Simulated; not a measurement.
input.yaml (unnamed code)

```yaml
crystal:
  lattice:
    - [2.5804935605, 0.0, 0.0]
    - [0.0, 2.5804935605, 0.0]
    - [0.0, 0.0, 2.5804935605]
  atoms:
    - { symbol: Re, position: [0.0, 0.0, 0.0] }
hamiltonian:
  xc: hse06
  pseudopotentials:
    kind: paw
    paw:
      Re: "pseudopotentials/Re.paw"
basis:
  ecutwfc: 420
  fft_grid_basis: typed
kpoints:
  mp_grid: { grid: [6, 6, 6], shift: [0, 0, 0] }
magnetization:
  spin_polarized: false
scf:
  occupations: { method: fermi_dirac, width: 0.1 }
output:
  write_density: true
  write_potential: true
  elf: true
  volumetric_format: npy
```

and its output:

```
Engine: dft, x86_64-unknown-linux-gnu
Pseudopotentials: kind: paw
Pseudopotential: Re, paw, valence charge 15, recommended cutoff 420 eV (normal) 
Functional definition: HSE06
  parameter a = 0.25
  parameter omega = 0.11/bohr
  exchange = pbe_x - a*pbe_x_sr(omega) + a*exact_x_sr(omega)
  correlation = pbe_c
Crystal: 1 atoms, lattice volume = 17.183 Å³
Basis set: ecut = 420 eV, 341 PW (Γ)
Bands: 12, of which v1, the nominal top of the filled ones, is band 8 counted from 1 (7 counted from 0)
Symmetry: 48 space group operations
Space group: Pm-3m (ITA 221), of the structure as read, at distance tolerance 2.6e-5 Å
k-points: 20 of 216
Non-local potential: Re, projectors of the file, l = 0: 3, l = 1: 2, l = 2: 2, l = 3: 1
PAW form: soft (Blöchl's): semilocal exchange-correlation on the pseudo side does not see the compensation charge
PAW frozen core: Re, regenerated for the run's functional, and the local potential with it (the file was generated under x = pbe(κ = 0.804, μ = 0.2195149727645171), c = pbe(β = 0.06672455060314922))
PAW one-centre angular grid: Re, 590 points (default); XC on 64 Gauss nodes
Initial density: superposition of atomic densities (neutral atoms: chi_scale 0, normalization atom), corrected by the library's trained network
Initial wavefunctions: pseudopotential atomic-orbital guess
Functional: x = pbe(κ = 0.804, μ = 0.2195149727645171), c = pbe(β = 0.06672455060314922), warm-up for x = pbe(κ = 0.804, μ = 0.2195149727645171) + 0.25 (exact − pbe) at short range (hse, ω = 0.20786987370883472 Å⁻¹), c = pbe(β = 0.06672455060314922); HSE06 as pw.x's `hse` composes it (authors' and Libxc's form: `xc: wpbeh`)
SCF iter   1: F=—  HF=-10866.744199 eV  |F-HF|=—  |Δ(HF+E_count)|=         —  Δρ=8.06e-3  dr2=5.36e-3  ethr=1.77e-3  ⟨swp⟩=7.8  Hψ=1004  notcnv=0
SCF iter   2: F=—  HF=-10866.744149 eV  |F-HF|=—  |Δ(HF+E_count)|=   4.97e-5  Δρ=4.67e-3  dr2=1.80e-3  ethr=3.57e-5  ⟨swp⟩=2.5  Hψ=429  notcnv=0
iter 3 solved again at ethr=4.54e-8 eV; its pass at ethr=1.20e-5 eV (dr2=6.81e-6 eV) is discarded
SCF iter   3: F=—  HF=-10866.743942 eV  |F-HF|=—  |Δ(HF+E_count)|=   2.07e-4  Δρ=3.20e-4  dr2=8.41e-6  ethr=4.54e-8  ⟨swp⟩=4.0  Hψ=1003  notcnv=0
SCF iter   4: F=—  HF=-10866.743945 eV  |F-HF|=—  |Δ(HF+E_count)|=   2.57e-6  Δρ=8.44e-5  dr2=5.49e-7  ethr=4.54e-8  ⟨swp⟩=3.0  Hψ=514  notcnv=0
SCF iter   5: F=—  HF=-10866.743945 eV  |F-HF|=—  |Δ(HF+E_count)|=   2.20e-7  Δρ=1.10e-5  dr2=5.62e-9  ethr=3.66e-9  ⟨swp⟩=3.0  Hψ=503  notcnv=0
SCF iter   6: F=-10866.743945 eV  HF=-10866.743945 eV  |F-HF|=7.55e-10  |Δ(HF+E_count)|=  3.98e-10  Δρ=2.31e-6  dr2=9.38e-10  ethr=3.75e-11  ⟨swp⟩=3.0  Hψ=480  notcnv=0
SCF 1 converged in 6 iterations: F = -10866.743945 eV  dr2 = 9.38e-10
Initial density: handed on by an earlier stage of this run
Initial wavefunctions: those handed on with the density
Functional: x = pbe(κ = 0.804, μ = 0.2195149727645171) + 0.25 (exact − pbe) at short range (hse, ω = 0.20786987370883472 Å⁻¹), c = pbe(β = 0.06672455060314922); HSE06 as pw.x's `hse` composes it (authors' and Libxc's form: `xc: wpbeh`)
Exchange kernel: α = 0.2500, screened, ω = 0.2079 Å⁻¹, Wigner–Seitz truncation, v(0) = 1031.5273 eV·Å³, q-mesh 6×6×6, nearest image of the exchange supercell L = 15.48 Å, pair-density grid 12×12×12, without the augmentation charges, whose exchange is taken in its separable form by FFT convolution over the k-point mesh (sized by the pseudopotential files, 18×18×18 at the most), smooth part of the exact exchange by density-matrix convolution
Frozen-core exchange: fock
iter 1 solved again at ethr=7.43e-5 eV; its pass at ethr=1.00e-1 eV (dr2=1.11e-2 eV) is discarded
SCF iter   1: F=—  HF=-10867.562866 eV  |F-HF|=—  |Δ(HF+E_count)|=         —  Δρ=9.76e-3  dr2=1.29e-2  ethr=7.43e-5  ⟨swp⟩=3.1  Hψ=1001  notcnv=0
SCF iter   2: F=—  HF=-10867.557949 eV  |F-HF|=—  |Δ(HF+E_count)|=   4.92e-3  Δρ=3.06e-3  dr2=1.18e-3  ethr=7.43e-5  ⟨swp⟩=3.0  Hψ=496  notcnv=0
SCF iter   3: F=—  HF=-10867.561715 eV  |F-HF|=—  |Δ(HF+E_count)|=   3.77e-3  Δρ=2.51e-3  dr2=4.47e-4  ethr=2.34e-6  ⟨swp⟩=3.0  Hψ=520  notcnv=0
SCF iter   4: F=—  HF=-10867.561602 eV  |F-HF|=—  |Δ(HF+E_count)|=   1.13e-4  Δρ=8.45e-4  dr2=9.04e-5  ethr=2.34e-6  ⟨swp⟩=2.7  Hψ=420  notcnv=0
SCF iter   5: F=—  HF=-10867.561833 eV  |F-HF|=—  |Δ(HF+E_count)|=   2.31e-4  Δρ=4.42e-4  dr2=1.85e-5  ethr=1.93e-7  ⟨swp⟩=3.0  Hψ=493  notcnv=0
SCF iter   6: F=-10867.561846 eV  HF=-10867.561847 eV  |F-HF|=7.04e-7  |Δ(HF+E_count)|=   1.34e-5  Δρ=1.39e-4  dr2=1.50e-6  ethr=8.70e-8  ⟨swp⟩=2.5  Hψ=442  notcnv=0
SCF 2 stopped early in 6 iterations: F = -10867.561846 eV  dr2 = 1.50e-6
hybrid outer 1: dexx = +5.392e-3 eV, tail = 1.73e-5 eV
Exchange kernel: α = 0.2500, screened, ω = 0.2079 Å⁻¹, Wigner–Seitz truncation, v(0) = 1031.5273 eV·Å³, q-mesh 6×6×6, nearest image of the exchange supercell L = 15.48 Å, pair-density grid 12×12×12, without the augmentation charges, whose exchange is taken in its separable form by FFT convolution over the k-point mesh (sized by the pseudopotential files, 18×18×18 at the most), smooth part of the exact exchange by density-matrix convolution
Frozen-core exchange: fock
SCF iter   1: F=—  HF=-10867.561936 eV  |F-HF|=—  |Δ(HF+E_count)|=         —  Δρ=1.23e-4  dr2=6.60e-7  ethr=5.76e-7  ⟨swp⟩=3.4  Hψ=590  notcnv=0
SCF iter   2: F=—  HF=-10867.561936 eV  |F-HF|=—  |Δ(HF+E_count)|=   1.19e-7  Δρ=6.44e-5  dr2=1.75e-7  ethr=4.32e-9  ⟨swp⟩=3.0  Hψ=483  notcnv=0
iter 3 solved again at ethr=4.57e-11 eV; its pass at ethr=1.17e-9 eV (dr2=6.85e-9 eV) is discarded
SCF iter   3: F=-10867.561936 eV  HF=-10867.561936 eV  |F-HF|=4.53e-9  |Δ(HF+E_count)|=   8.88e-8  Δρ=1.10e-5  dr2=7.20e-9  ethr=4.57e-11  ⟨swp⟩=2.9  Hψ=904  notcnv=0  defer=5
SCF 3 converged in 3 iterations: F = -10867.561936 eV  dr2 = 7.20e-9
hybrid outer 2: dexx = +2.878e-7 eV, tail = 2.98e-8 eV, Δε = 1.73e-3 eV (about 7.58e-5 eV left of the loop's levels)
hybrid SCF converged: 2 outer / 9 inner (+6 warm-up), last move |dexx| = 2.88e-7 eV, tail = 2.98e-8 eV
Stability not checked: this state was not tested for a lower state beside it, because the functional holds exact exchange (a hybrid, or Hartree-Fock), whose exchange loop this test does not read (fock_operator; see scf.lower_state_search)
Free energy (F): -10867.561936 eV
Frozen-core exchange: fock
Harris-Foulkes:  -10867.561936 eV  (|F-HF|=4.53e-9)
Internal energy: -10867.529053 eV  (E = F + TS)
E sigma→0 (E₀):  -10867.545494 eV
Entropy (-TS):   -0.032883 eV (-32.883 meV/atom)
Fermi energy:    20.761091 eV
--- Per-component energies (eV) ---
  E_band       = -160.571455
  E_kinetic    = 537.112007
  E_local      = -948.357479  (includes V_loc(G=0)·N_el)
  E_nonlocal   = 51.959755
  E_hartree    = 336.926956
  E_xc         = -316.913228
  E_vxc        = -237.823460  (∫ρ·V_xc dr)
  E_exx        = -45.024099  (= α·E_x^exact, valence–valence)
  E_paw        = -8699.444379  (= ΣΔE_a)
  E_vpaw       = -147.266847  (= ΣTr[D̂ρ^β])
  E_aug_tail   = -0.000067  (compensation charges beyond the density's cutoff)
  E_ewald      = -1781.174278
  E_core_change = -2.614240  (= ΣΔE_core)
  E_smearing   = -0.032883  (= −TS)
  E_closure    = -0.000000  (closes the sum)
  Σ components = -10867.561936   (vs F -10867.561936, Δ=0.00e0)
--- Band table (eV; the first three rows and the last of 20) ---
  k-point 0: bands = ["-64.1755", "-24.0024", "-24.0024", "-24.0024", "10.0131", "13.9491", "13.9491", "24.5052", "24.5052", "24.5052"]
  k-point 1: bands = ["-64.1495", "-24.3676", "-23.9729", "-23.9729", "10.9425", "14.1915", "15.0496", "23.1860", "23.1860", "24.6030"]
  k-point 2: bands = ["-64.0971", "-25.0590", "-23.9114", "-23.9114", "12.7041", "14.7140", "17.7267", "21.1493", "21.1493", "24.8049"]
  k-point 19: bands = ["-63.8686", "-25.0081", "-25.0081", "-25.0081", "14.7775", "14.7775", "14.7775", "27.2404", "27.2404", "28.5457"]
  guard bands above this table: 2 of the run's 12 bands. The solve was not asked for them (output.publish_guard_bands: true or output.eigenvalues: true publishes all)
```

Launched by

```sh
dft run input.yaml --threads 4 --pin off --max-ram 8192MiB --backend cpu --events-out ev --progress --plain --runs-dir out
```

On 4 threads of Intel(R) Xeon(R) Platinum 8375C CPU @ 2.90GHz (Ice Lake) (shared host) this took about 4 s of wall time and 9.1 s of CPU time, with 0.65 GiB at the peak.
